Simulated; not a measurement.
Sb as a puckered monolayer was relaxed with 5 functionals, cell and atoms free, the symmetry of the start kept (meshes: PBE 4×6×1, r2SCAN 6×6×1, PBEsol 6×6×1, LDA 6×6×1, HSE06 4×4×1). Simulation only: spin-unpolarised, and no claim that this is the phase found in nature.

The LDA result:
```
CELL_PARAMETERS angstrom
4.65442 0.00000 0.00000
0.00000 4.29110 0.00000
0.00000 0.00000 29.02170
ATOMIC_POSITIONS crystal
Sb 0.04252 0.00000 0.37519
Sb 0.45748 0.50000 0.37519
Sb 0.54252 0.50000 0.27949
Sb 0.95748 0.00000 0.27949
```
The sheet repeats along a and b alone.

In-plane lattice: a = 4.654 Å, b = 4.291 Å, γ = 90.0°; thickness between the outer nuclei 2.78 Å. Sb is surrounded by 3 Sb at 2.81–2.89 Å.

Q: How does the cell change with PBEsol?

A: a = 4.713 Å, b = 4.314 Å; the area differs by +1.8 % from LDA's. Sb has 3 Sb at 2.82–2.91 Å.

Q: How does the cell change with HSE06?

A: a = 4.831 Å, b = 4.333 Å; the area differs by +4.8 % from LDA's. Sb is surrounded by 3 Sb at 2.82–2.90 Å.

Q: Held at the r2SCAN cell, what mean stress does LDA find, and does its sign point to its own minimum?

A: Yes. LDA -1.54 N/m, and its relaxed area is -8.2 % from r2SCAN's. Compression counts positive, so a positive stress asks for a larger cell.

Cost: 7 timed runs behind this (inputs of 4 atoms) needed 11 s to 3.1 min of wall time each (median 22 s), on 2 threads of AMD EPYC 7R13 (Zen 3), plus one NVIDIA H100 GPU for 5 of the runs. The hosts were shared with other jobs. The program was a development build.
